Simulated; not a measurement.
Computed with an electronic-structure code, DFT PBE, scalar-relativistic, plane waves, PAW. All cells share a 420 eV cutoff and Γ-centred k meshes spaced at most about 0.3 Å⁻¹ (2π included). No spin polarisation.

Each guess is relaxed in cell and atoms at zero pressure, on a coarse mesh first where it starts far from rest and then on a converged one. The steps can't lower the symmetry of the start, but it can rise. Energies are static (0 K, no zero-point motion).

Two unrelaxed guesses for MgCd3S4:

A.

```
CELL_PARAMETERS angstrom
5.68183 0.00000 0.00000
0.00000 5.68183 0.00000
0.00000 0.00000 5.68183
ATOMIC_POSITIONS crystal
Mg 0.50000 0.50000 0.50000
Cd 0.00000 0.00000 0.50000
Cd 0.00000 0.50000 0.00000
Cd 0.50000 0.00000 0.00000
S 0.75000 0.75000 0.75000
S 0.75000 0.25000 0.25000
S 0.25000 0.75000 0.25000
S 0.25000 0.25000 0.75000
```

B.

```
CELL_PARAMETERS angstrom
4.01766 -5.68183 0.00000
4.01766 5.68183 0.00000
0.00000 0.00000 4.01766
ATOMIC_POSITIONS crystal
Mg 0.50000 0.50000 0.00000
Cd 0.00000 0.00000 0.00000
Cd 0.00000 0.50000 0.50000
Cd 0.50000 0.00000 0.50000
S 0.75000 0.25000 0.00000
S 0.75000 0.75000 0.50000
S 0.25000 0.25000 0.50000
S 0.25000 0.75000 0.00000
```

Question: Where do they end, and which end is lower?

Answer: A ends lower, by 112 meV/atom. A: P-43m at 22.9 Å³/atom → P-43m at 25.2 Å³/atom; B: Cmmm at 22.9 Å³/atom → Cmmm at 20.1 Å³/atom. Counting S atoms around Cd and Mg (those within 1.25 times the shortest such distance or 1.15 times the sum of covalent radii), the end of A has Mg 4, Cd 4 and the end of B has Mg 6, Cd 6. End of A. Conventional cell: a = 5.867 Å. Around Mg lie 4 S at 2.47 Å; Cd has 4 S at 2.56 Å; S is surrounded by 1 Mg at 2.47 Å and 3 Cd at 2.56 Å. End of B. Conventional cell: a = 7.692 Å, b = 10.871 Å, c = 3.846 Å. Around Mg lie 6 S at 2.67–2.68 Å; Cd on a site of symmetry mmm is surrounded by 6 S at 2.76–2.77 Å; S on a site of symmetry m2m is surrounded by 1 Mg at 2.68 Å and 5 Cd at 2.72–2.76 Å; 2 more sites not described.

Cells without such a test can be saddle points. Shaken at random and relaxed again, the end of A came back.
